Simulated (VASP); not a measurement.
# YN in VASP: one cell, several levels of theory, part 2 of 2

VASP 6.6.1, plane waves, PAW.

**3. Single point with r2SCAN**

Input file INCAR:

```
ENCUT = 520.000000
SIGMA = 0.020000
EDIFF = 1.00e-07
ALGO = Normal
METAGGA = R2SCAN
PREC = Accurate
IBRION = -1
ISIF = 2
ISMEAR = -1
NBANDS = 15
NELM = 120
NSW = 0
LASPH = .TRUE.
LCHARG = .FALSE.
LWAVE = .FALSE.
LREAL = .FALSE.
```

Input file KPOINTS:

```
KPOINTS created by Atomic Simulation Environment
0
Gamma
10 10 10
0 0 0
```

Input file KPOINTS_OPT:

```
special points
7
Reciprocal
0.0000000000 0.0000000000 0.0000000000 1
0.5000000000 0.0000000000 0.5000000000 1
0.6250000000 0.2500000000 0.6250000000 1
0.3750000000 0.3750000000 0.7500000000 1
0.5000000000 0.5000000000 0.5000000000 1
0.5000000000 0.2500000000 0.7500000000 1
0.0000000000 0.5000000000 0.5000000000 1
```

Input file POSCAR:

```
Y  N
 1.0000000000000000
     0.0000000000000000    2.3501262170000001    2.3501262170000001
     2.3501262170000001    0.0000000000000000    2.3501262170000001
     2.3501262170000001    2.3501262170000001    0.0000000000000000
 Y   N
   1   1
Cartesian
  0.0000000000000000  0.0000000000000000  0.0000000000000000
  2.3501262170000001  2.3501262170000001  2.3501262170000001
```

On the command line:

```bash
$ mpirun -np 1 vasp_std
```

Printed to the terminal (iteration lines stand in OSZICAR):

```text
POSCAR found type information on POSCAR Y N
 POSCAR found :  2 types and       2 ions
 -----------------------------------------------------------------------------
|                                                                             |
|                                                                             |
|     You enforced a specific xc type in the INCAR file but a different       |
|     I HOPE YOU KNOW WHAT YOU ARE DOING!                                     |
|                                                                             |
 -----------------------------------------------------------------------------

 LDA part: xc-table for (None), standard interpolation
 POSCAR, INCAR and KPOINTS ok, starting setup
 FFT: planning ... GRIDC
 FFT: planning ... GRID_SOFT
 FFT: planning ... GRID
 WAVECAR not read
 entering main loop
 Start KPOINTS_OPT (optional k-point list driver)
k-point batch [1-7\7]
```

OSZICAR:

```text
N       E                     dE             d eps       ncg     rms          rms(c)
DAV:   1     0.365646835933E+02    0.36565E+02   -0.85627E+03  1410   0.111E+03
DAV:   2    -0.385936347942E+02   -0.75158E+02   -0.68887E+02  1915   0.246E+02
DAV:   3    -0.414708968437E+02   -0.28773E+01   -0.28587E+01  1784   0.408E+01
DAV:   4    -0.415111604246E+02   -0.40264E-01   -0.40251E-01  1650   0.472E+00
DAV:   5    -0.415115538286E+02   -0.39340E-03   -0.39340E-03  1697   0.392E-01    0.416E+01
DAV:   6    -0.329886944744E+02    0.85229E+01   -0.58027E+00  1711   0.237E+01    0.384E+01
DAV:   7    -0.331611794761E+02   -0.17249E+00   -0.46005E-01  1613   0.599E+00    0.238E+01
DAV:   8    -0.331873246099E+02   -0.26145E-01   -0.91159E-02  2226   0.272E+00    0.207E+00
DAV:   9    -0.331834359502E+02    0.38887E-02   -0.13243E-02  1683   0.928E-01    0.426E-01
DAV:  10    -0.331834450018E+02   -0.90516E-05   -0.12771E-03  1662   0.435E-01    0.219E-01
DAV:  11    -0.331834547309E+02   -0.97292E-05   -0.21013E-04  1606   0.149E-01    0.613E-02
DAV:  12    -0.331834468092E+02    0.79217E-05   -0.14817E-05  1837   0.411E-02    0.694E-02
DAV:  13    -0.331834454264E+02    0.13828E-05   -0.11917E-05  1550   0.371E-02    0.108E-02
DAV:  14    -0.331834452038E+02    0.22258E-06   -0.90499E-07  1753   0.987E-03    0.152E-03
DAV:  15    -0.331834453138E+02   -0.11001E-06   -0.53601E-08  1111   0.212E-03    0.151E-03
DAV:  16    -0.331834452891E+02    0.24713E-07   -0.33745E-09   817   0.556E-04
   1 F= -.33183445E+02 E0= -.33183445E+02  d E =-.345826E-06
       N       E                     dE             ncg
DAV:   1     0.322611931284E+03   -0.46517E+04      210
DAV:   2    -0.153682701038E+03   -0.47629E+03      273
DAV:   3    -0.173070378229E+03   -0.19388E+02      304
DAV:   4    -0.173273411097E+03   -0.20303E+00      210
DAV:   5    -0.173274802850E+03   -0.13918E-02      281
DAV:   6    -0.173274812900E+03   -0.10050E-04      231
DAV:   7    -0.173274813003E+03   -0.10347E-06      263
DAV:   8    -0.173274813005E+03   -0.14757E-08      168
```

Parts of OUTCAR:

```text
k-points           NKPTS =     47   k-points in BZ     NKDIM =     47   number of bands    NBANDS=     15

   NELECT =      16.0000    total number of electrons

   dimension x,y,z NGX =    28 NGY =   28 NGZ =   28
   dimension x,y,z NGXF=    56 NGYF=   56 NGZF=   56

  energy-cutoff  :      520.00
  volume of cell :       25.96
      direct lattice vectors                 reciprocal lattice vectors
     0.000000000  2.350126217  2.350126217    -0.212754531  0.212754531  0.212754531
     2.350126217  0.000000000  2.350126217     0.212754531 -0.212754531  0.212754531
     2.350126217  2.350126217  0.000000000     0.212754531  0.212754531 -0.212754531

 k-points in reciprocal lattice and weights: KPOINTS created by Atomic Simulation Env
   0.00000000  0.00000000  0.00000000       0.001
   0.10000000  0.00000000  0.00000000       0.008
   0.20000000  0.00000000  0.00000000       0.008
   0.30000000  0.00000000  0.00000000       0.008
   0.40000000  0.00000000  0.00000000       0.008
   0.50000000  0.00000000  0.00000000       0.004
   0.10000000  0.10000000  0.00000000       0.006
   0.20000000  0.10000000  0.00000000       0.024
[... 39 more k-points ...]

 E-fermi :   4.9379

 k-point     1 :       0.0000    0.0000    0.0000
  band No.  band energies     occupation
      1     -36.9168      2.00000
      2     -15.7705      2.00000
      3     -15.7705      2.00000
      4     -15.7705      2.00000
      5      -9.1810      2.00000
      6       4.7614      1.99971
      7       4.7614      1.99971
      8       4.7614      1.99971
      9       8.5122      0.00000
     10       8.5122      0.00000
     11       8.5122      0.00000
     12      10.8486      0.00000
     13      10.8486      0.00000
     14      10.8584      0.00000
     15      16.7938      0.00000

 k-point     2 :       0.1000    0.0000    0.0000
  band No.  band energies     occupation
      1     -36.8972      2.00000
      2     -15.9803      2.00000
      3     -15.7810      2.00000
      4     -15.7810      2.00000
      5      -8.9285      2.00000
      6       4.1358      2.00000
      7       4.3613      2.00000
      8       4.3613      2.00000
      9       8.6174      0.00000
     10       8.7980      0.00000
     11       8.7980      0.00000
     12      11.4176      0.00000
     13      11.4589      0.00000
     14      11.4589      0.00000
     15      17.5495      0.00000

 k-point     3 :       0.2000    0.0000    0.0000
  band No.  band energies     occupation
      1     -36.8456      2.00000
      2     -16.4750      2.00000
      3     -15.8081      2.00000
      4     -15.8081      2.00000
      5      -8.3139      2.00000
      6       2.8573      2.00000
      7       3.5504      2.00000
      8       3.5504      2.00000
      9       8.9243      0.00000
     10       9.5637      0.00000
     11       9.5637      0.00000
     12      12.6574      0.00000
     13      12.9228      0.00000
     14      12.9228      0.00000
     15      19.3760      0.00000

 k-point     4 :       0.3000    0.0000    0.0000
  band No.  band energies     occupation
      1     -36.7808      2.00000
      2     -17.0092      2.00000
      3     -15.8412      2.00000
      4     -15.8411      2.00000
      5      -7.6073      2.00000
      6       1.5991      2.00000
      7       2.7921      2.00000
      8       2.7921      2.00000
      9       9.6046      0.00000
     10      10.6710      0.00000
     11      10.6710      0.00000
     12      13.7188      0.00000
     13      14.6730      0.00000
     14      14.6730      0.00000
     15      20.8513      0.00000

 k-point     5 :       0.4000    0.0000    0.0000
  band No.  band energies     occupation
      1     -36.7276      2.00000
      2     -17.3980      2.00000
      3     -15.8675      2.00000
      4     -15.8675      2.00000
      5      -7.0490      2.00000
      6       0.6957      2.00000
      7       2.2874      2.00000
      8       2.2874      2.00000
      9      10.7070      0.00000
     10      11.8347      0.00000
     11      11.8347      0.00000
     12      13.6707      0.00000
     13      16.2484      0.00000
     14      16.2484      0.00000
     15      21.2420      0.00000

 k-point     6 :       0.5000    0.0000    0.0000
  band No.  band energies     occupation
      1     -36.7071      2.00000
      2     -17.5385      2.00000
      3     -15.8775      2.00000
      4     -15.8775      2.00000
      5      -6.8331      2.00000
      6       0.3630      2.00000
      7       2.1125      2.00000
      8       2.1125      2.00000
      9      11.6734      0.00000
     10      12.4002      0.00000
     11      12.4002      0.00000
     12      12.9279      0.00000
     13      17.0291      0.00000
     14      17.0291      0.00000
     15      20.2392      0.00000

 k-point     7 :       0.1000    0.1000    0.0000
  band No.  band energies     occupation
      1     -36.8908      2.00000
      2     -15.9773      2.00000
      3     -15.8178      2.00000
      4     -15.8178      2.00000
      5      -8.8672      2.00000
      6       3.5722      2.00000
      7       4.5614      2.00000
      8       4.5614      2.00000
      9       7.9911      0.00000
     10       9.2245      0.00000
     11       9.2245      0.00000
     12      11.0054      0.00000
     13      11.0565      0.00000
     14      12.5773      0.00000
     15      17.7803      0.00000

 k-point     8 :       0.2000    0.1000    0.0000
  band No.  band energies     occupation
      1     -36.8499      2.00000
      2     -16.3379      2.00000
      3     -15.8661      2.00000
      4     -15.8360      2.00000
      5      -8.4378      2.00000
      6       2.6546      2.00000
      7       3.9781      2.00000
      8       4.1129      2.00000
      9       7.8908      0.00000
     10       9.9291      0.00000
     11      10.0278      0.00000
     12      11.7541      0.00000
     13      11.7828      0.00000
     14      14.0914      0.00000
     15      19.2350      0.00000

 k-point     9 :       0.3000    0.1000    0.0000
  band No.  band energies     occupation
      1     -36.7896      2.00000
      2     -16.8306      2.00000
      3     -15.9073      2.00000
      4     -15.8677      2.00000
      5      -7.8544      2.00000
      6       1.7931      2.00000
      7       3.0769      2.00000
      8       3.3815      2.00000
      9       8.3890      0.00000
     10      10.8347      0.00000
     11      11.0839      0.00000
     12      13.0330      0.00000
     13      13.2744      0.00000
     14      15.5116      0.00000
     15      20.8709      0.00000

 k-point    10 :       0.4000    0.1000    0.0000
  band No.  band energies     occupation
      1     -36.7325      2.00000
      2     -17.2437      2.00000
      3     -15.9258      2.00000
      4     -15.9193      2.00000
      5      -7.3350      2.00000
      6       1.0811      2.00000
      7       2.4556      2.00000
      8       2.7220      2.00000
      9       9.3664      0.00000
     10      11.8372      0.00000
     11      12.1421      0.00000
     12      13.8158      0.00000
     13      15.0146      0.00000
     14      16.5057      0.00000
     15      20.9818      0.00000

 k-point    11 :       0.5000    0.1000    0.0000
  band No.  band energies     occupation
      1     -36.7010      2.00000
      2     -17.4548      2.00000
      3     -15.9703      2.00000
      4     -15.9150      2.00000
      5      -7.0436      2.00000
      6       0.6639      2.00000
      7       2.2713      2.00000
      8       2.3049      2.00000
      9      10.6982      0.00000
     10      11.9219      0.00000
     11      12.5254      0.00000
     12      14.0379      0.00000
     13      16.5531      0.00000
     14      16.9859      0.00000
     15      20.4016      0.00000

 k-point    12 :      -0.4000    0.1000    0.0000
  band No.  band energies     occupation
      1     -36.7078      2.00000
      2     -17.4115      2.00000
      3     -15.9997      2.00000
      4     -15.8790      2.00000
      5      -7.0785      2.00000
      6       0.7052      2.00000
      7       2.2007      2.00000
      8       2.4788      2.00000
      9      10.7818      0.00000
     10      11.8306      0.00000
     11      11.9399      0.00000
     12      14.1350      0.00000
     13      16.1964      0.00000
     14      16.9819      0.00000
     15      20.4050      0.00000

[... the tables of k-points 13 to 47 left out ...]

  Total        4.3502133      4.3502133      4.3502133      0.0000000      0.0000000      0.0000000
  in kB      268.4834854    268.4834854    268.4834854      0.0000000      0.0000000      0.0000000
  external PRESSURE =     268.4834854 kB  Pullay stress =       0.0000000 kB

 POSITION                                       TOTAL-FORCE (eV/Angst)
 -----------------------------------------------------------------------------------
      0.00000      0.00000      0.00000        -0.000000     -0.000000     -0.000000
      2.35013      2.35013      2.35013         0.000000      0.000000      0.000000
 -----------------------------------------------------------------------------------
    total drift:                                0.000000      0.000000      0.000000

  FREE ENERGIE OF THE ION-ELECTRON SYSTEM (eV)
  ---------------------------------------------------
  free  energy   TOTEN  =       -33.1834452891 eV

  energy  without entropy=      -33.1834449433  energy(sigma->0) =      -33.18344512
```

Hardware: 1 MPI rank of Intel Xeon Platinum 8488C, shared host.

The levels at the points of KPOINTS_OPT are read from vasprun.xml.

Band energies at the special points (eV, zero at the top of v, the last band that the electrons fill by count):

```
point    v−1      v     c   c+1
    Γ   0.00   0.00  3.75  3.75
    X  -0.27  -0.27  0.35  8.12
    U  -1.44  -1.40  2.97  7.49
    K  -1.44  -1.40  2.97  7.49
    L  -2.65  -2.65  6.91  7.64
    W  -1.41  -1.41  4.77  4.77
```

The r2SCAN gap is 0.35 eV and indirect (Γ to X), with 0.63 eV as the least direct one. The pressure is 26.85 GPa; the forces vanish within 0.01 eV/Å.

**4. Summary**

What follows sums up all 2 parts.

```
 level  gap (eV)  pressure (GPa)  unnamed: gap (eV)  unnamed: pressure (GPa)
   PBE     -0.04           26.46             -0.04                   26.78
r2SCAN      0.35           26.85              0.34                   26.73
```

A negative gap is an overlap of bands.

What this shows: The gap spans -0.04 eV (PBE) to 0.35 eV (r2SCAN). The two programs agree on the gap within 0.02 eV, far less than the spread between functionals. Each program uses its own PAW datasets and cutoff.

Wall time of the runs with 2 atoms in the input: PBE single point, 36 s; r2SCAN single point, 1.9 min. They ran on one MPI rank of Intel Xeon Platinum 8488C. This isn't a like-for-like benchmark. The machines were shared with other jobs, which can slow a run.
